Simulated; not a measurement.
An input:

```yaml
crystal:
  lattice:
    - [-1.3637517234, 1.3637517234, 1.3637517234]
    - [1.3637517234, -1.3637517234, 1.3637517234]
    - [1.3637517234, 1.3637517234, -1.3637517234]
  atoms:
    - { symbol: Mn, position: [0.0, 0.0, 0.0], spin: 0.189 }
hamiltonian:
  xc: lda
  pseudopotentials:
    kind: paw
    paw:
      Mn: "pseudopotentials/Mn.paw"
basis:
  ecutwfc: 420
  fft_grid_basis: typed
kpoints:
  mp_grid: { grid: [18, 18, 18], shift: [0, 0, 0] }
magnetization:
  spin_polarized: true
scf:
  occupations: { method: fermi_dirac, width: 0.05 }
  lower_state_search: "off"
output:
  stress: true
  write_density: true
  write_potential: true
  elf: true
  volumetric_format: npy
```

Output

```
Warning: the record states the generating functional pbe (its physics header spells it `PBE`), which answers neither for hamiltonian.xc's functional nor for the lda family's — results may be inconsistent (PPs are generated against a specific XC)
Engine: dft, x86_64-unknown-linux-gnu
Pseudopotentials: kind: paw
Pseudopotential: Mn, paw, valence charge 15, recommended cutoff 420 eV (normal) 
Functional definition: SPW92
  exchange = slater_x
  correlation = pw_c
Crystal: 1 atoms, lattice volume = 10.145 Å³
Basis set: ecut = 420 eV, 201 PW (Γ)
Bands: 12, of which v1, the nominal top of the filled ones, is band 8 counted from 1 (7 counted from 0)
Symmetry: 48 space group operations
Space group: Im-3m (ITA 229), of the structure as read, at distance tolerance 2.2e-5 Å
Magnetic group: BNS 229.140 (UNI 1642), of the structure as read, at distance tolerance 2.2e-5 Å
k-points: 195 of 5832
Non-local potential: Mn, projectors of the file, l = 0: 3, l = 1: 2, l = 2: 3, l = 3: 1
PAW form: soft (Blöchl's): semilocal exchange-correlation on the pseudo side does not see the compensation charge
PAW frozen core: Mn, regenerated for the run's functional, and the local potential with it (the file was generated under x = pbe(κ = 0.804, μ = 0.2195149727645171), c = pbe(β = 0.06672455060314922))
PAW one-centre angular grid: Mn, 590 points (default); XC on 64 Gauss nodes
Initial density: superposition of atomic densities (chi_scale 0.1, normalization cell)
Starting moments: Σ|m| = 0.189 μB on 1 of 1 site
Initial wavefunctions: pseudopotential atomic-orbital guess
Functional: x = slater, c = lda
SCF iter   1: F=—  HF=-3841.656543 eV  |F-HF|=—  |Δ(HF+E_count)|=         —  Δρ=7.94e-2 (↑7.94e-2 ↓7.54e-2)  dr2=1.53e0  dr2_m=8.65e-4  M=0.155 μB ∫|m|=0.155 μB  β_m=0.30  ethr=3.10e-3  ⟨swp⟩=3.9  Hψ=21736  notcnv=0
SCF iter   2: F=—  HF=-3841.232036 eV  |F-HF|=—  |Δ(HF+E_count)|=   4.25e-1  Δρ=1.64e-2 (↑1.51e-2 ↓1.64e-2)  dr2=1.91e-2  dr2_m=1.50e-4  M=0.172 μB ∫|m|=0.172 μB  β_m=1.00  ethr=3.10e-3  ⟨swp⟩=3.5  Hψ=12591  notcnv=0  defer=12
SCF iter   3: F=—  HF=-3841.214745 eV  |F-HF|=—  |Δ(HF+E_count)|=   1.73e-2  Δρ=1.04e-2 (↑1.02e-2 ↓1.04e-2)  dr2=7.91e-3  dr2_m=1.78e-5  M=0.173 μB ∫|m|=0.173 μB  β_m=1.00  ethr=1.28e-4  ⟨swp⟩=2.3  Hψ=7058  notcnv=0  defer=12
SCF iter   4: F=—  HF=-3841.204203 eV  |F-HF|=—  |Δ(HF+E_count)|=   1.05e-2  Δρ=9.97e-4 (↑9.97e-4 ↓5.05e-4)  dr2=1.34e-4  dr2_m=1.11e-5  M=0.175 μB ∫|m|=0.175 μB  β_m=1.00  ethr=5.27e-5  ⟨swp⟩=3.5  Hψ=9663  notcnv=0  defer=12
SCF iter   5: F=—  HF=-3841.204346 eV  |F-HF|=—  |Δ(HF+E_count)|=   1.43e-4  Δρ=9.89e-4 (↑9.89e-4 ↓3.78e-4)  dr2=1.11e-4  dr2_m=1.27e-5  M=0.178 μB ∫|m|=0.178 μB  β_m=1.00  ethr=8.95e-7  ⟨swp⟩=1.0  Hψ=4695  notcnv=0  defer=12
SCF iter   6: F=—  HF=-3841.204473 eV  |F-HF|=—  |Δ(HF+E_count)|=   1.27e-4  Δρ=4.54e-4 (↑4.54e-4 ↓2.58e-4)  dr2=2.54e-6  dr2_m=1.14e-5  M=0.180 μB ∫|m|=0.181 μB  β_m=1.00  ethr=7.42e-7  ⟨swp⟩=1.3  Hψ=5217  notcnv=0  defer=12
SCF iter   7: F=—  HF=-3841.204499 eV  |F-HF|=—  |Δ(HF+E_count)|=   2.63e-5  Δρ=4.73e-4 (↑4.73e-4 ↓2.57e-4)  dr2=3.27e-6  dr2_m=1.20e-5  M=0.183 μB ∫|m|=0.184 μB  β_m=1.00  ethr=1.69e-8  ⟨swp⟩=1.6  Hψ=5354  notcnv=0  defer=12
...
SCF iter  33: F=—  HF=-3841.204828 eV  |F-HF|=—  |Δ(HF+E_count)|=   1.76e-5  Δρ=9.04e-4 (↑5.65e-4 ↓9.04e-4)  dr2=8.53e-6  dr2_m=4.97e-5  M=0.255 μB ∫|m|=0.256 μB  β_m=0.02  ethr=1.31e-11  ⟨swp⟩=10.0  Hψ=34771  notcnv=0
SCF iter  34: F=—  HF=-3841.204812 eV  |F-HF|=—  |Δ(HF+E_count)|=   1.66e-5  Δρ=3.37e-4 (↑2.65e-4 ↓3.37e-4)  dr2=3.64e-7  dr2_m=8.40e-6  M=0.255 μB ∫|m|=0.256 μB  β_m=0.03  ethr=1.31e-11  ⟨swp⟩=3.3  Hψ=11305  notcnv=0
SCF iter  35: F=—  HF=-3841.204843 eV  |F-HF|=—  |Δ(HF+E_count)|=   3.12e-5  Δρ=5.89e-4 (↑5.26e-4 ↓5.89e-4)  dr2=5.14e-7  dr2_m=2.87e-5  M=0.261 μB ∫|m|=0.262 μB  β_m=0.10  ethr=1.31e-11  ⟨swp⟩=4.1  Hψ=13040  notcnv=0
SCF iter  36: F=—  HF=-3841.204897 eV  |F-HF|=—  |Δ(HF+E_count)|=   5.37e-5  Δρ=2.35e-4 (↑2.20e-4 ↓2.35e-4)  dr2=1.49e-7  dr2_m=4.73e-6  M=0.280 μB ∫|m|=0.281 μB  β_m=0.20  ethr=1.31e-11  ⟨swp⟩=3.3  Hψ=11259  notcnv=0
SCF iter  37: F=—  HF=-3841.204960 eV  |F-HF|=—  |Δ(HF+E_count)|=   6.31e-5  Δρ=4.91e-4 (↑4.02e-4 ↓4.91e-4)  dr2=5.34e-7  dr2_m=1.85e-5  M=0.304 μB ∫|m|=0.305 μB  β_m=0.72  ethr=1.31e-11  ⟨swp⟩=10.4  Hψ=38463  notcnv=0
SCF iter  38: F=—  HF=-3841.204981 eV  |F-HF|=—  |Δ(HF+E_count)|=   2.12e-5  Δρ=3.66e-4 (↑2.96e-4 ↓3.66e-4)  dr2=4.31e-7  dr2_m=1.00e-5  M=0.367 μB ∫|m|=0.368 μB  β_m=0.86  ethr=1.31e-11  ⟨swp⟩=4.9  Hψ=14545  notcnv=0  defer=1
SCF iter  39: F=—  HF=-3841.204998 eV  |F-HF|=—  |Δ(HF+E_count)|=   1.74e-5  Δρ=7.27e-5 (↑5.25e-5 ↓7.27e-5)  dr2=3.55e-8  dr2_m=3.60e-7  M=0.347 μB ∫|m|=0.349 μB  β_m=0.85  ethr=1.31e-11  ⟨swp⟩=5.6  Hψ=34151  notcnv=0
iter 40 did not close the SCF: its close was put off for a magnetic moment that had not settled (scf_convergence_deferred on its scf_iter line)
SCF iter  40: F=-3841.204999 eV  HF=-3841.204999 eV  |F-HF|=6.10e-10  |Δ(HF+E_count)|=   7.23e-7  Δρ=7.16e-6 (↑6.17e-6 ↓7.16e-6)  dr2=3.69e-10  dr2_m=3.76e-9  M=0.343 μB ∫|m|=0.344 μB  β_m=0.93  ethr=1.31e-11  ⟨swp⟩=8.6  Hψ=30970  notcnv=0
SCF iter  41: F=-3841.204999 eV  HF=-3841.204999 eV  |F-HF|=3.89e-10  |Δ(HF+E_count)|=   8.48e-9  Δρ=1.74e-6 (↑1.74e-6 ↓9.42e-7)  dr2=3.96e-10  dr2_m=2.23e-11  M=0.342 μB ∫|m|=0.344 μB  ethr=2.46e-12  ⟨swp⟩=4.1  Hψ=22958  notcnv=0
SCF 1 converged in 41 iterations: F = -3841.204999 eV  dr2 = 3.96e-10
SCF converged after 41 iterations
Magnetization: 0.3424 μB (7.6712 up, 7.3288 down)
Absolute magnetization: 0.3439 μB (∫|ρ↑−ρ↓|, with the PAW one-centre terms)
Spin contamination: 0.0006 ħ² per cell (⟨S²⟩ above its minimum at these occupations)
Per-site moments (μB) at R_I (Å): [(0.3325082868319967, 0.9743610004583475)]
Free energy (F): -3841.204999 eV
Harris-Foulkes:  -3841.204999 eV  (|F-HF|=3.89e-10)
Internal energy: -3841.188142 eV  (E = F + TS)
E sigma→0 (E₀):  -3841.196570 eV
Entropy (-TS):   -0.016857 eV (-16.857 meV/atom)
Fermi energy:    21.725960 eV
--- Per-component energies (eV) ---
  E_band       = -139.682225
  E_kinetic    = 310.569279
  E_local      = -1504.697066  (includes V_loc(G=0)·N_el)
  E_nonlocal   = 240.917076
  E_hartree    = 627.807816
  E_xc         = -116.039844
  E_vxc        = -149.393863  (∫ρ·V_xc dr)
  E_paw        = -1238.660750  (= ΣΔE_a)
  E_vpaw       = -292.692262  (= ΣTr[D̂ρ^β])
  E_aug_tail   = -0.000011  (compensation charges beyond the density's cutoff)
  E_ewald      = -2161.468595
  E_core_change = 0.383953  (= ΣΔE_core)
  E_smearing   = -0.016857  (= −TS)
  E_closure    = -0.000000  (closes the sum)
  Σ components = -3841.204999   (vs F -3841.204999, Δ=0.00e0)
--- Stress (GPa, compression-positive) ---
       -0.419823       0.000000      -0.000000
       -0.000000      -0.419823      -0.000000
        0.000000       0.000000      -0.419823
  P = ⅓ Tr σ = -0.4198 GPa (-4.198 kbar)
--- Band table (eV; the first three rows and the last of 390) ---
  k-point 0 ↑: bands = ["-57.4929", "-26.0317", "-26.0317", "-26.0317", "12.7598", "19.8624", "19.8624", "19.8624", "21.8828", "21.8828", "45.9274", "45.9274"]
  k-point 1 ↑: bands = ["-57.4864", "-26.0612", "-26.0409", "-26.0319", "12.9055", "19.8092", "19.8556", "19.9585", "21.8242", "21.8868", "45.4674", "45.8573"]
  k-point 2 ↑: bands = ["-57.4677", "-26.1458", "-26.0672", "-26.0323", "13.3304", "19.6583", "19.8200", "20.2403", "21.6873", "21.9003", "44.2394", "45.5351"]
  k-point 194 ↓: bands = ["-56.7496", "-26.3230", "-26.3230", "-26.3230", "16.5808", "16.5808", "23.6558", "23.6558", "23.6558", "32.7927", "32.7927", "32.7927"]
```

Time and hardware: the run behind this took 5 s of wall time on 2 threads (processor not recorded). The program was a development build.
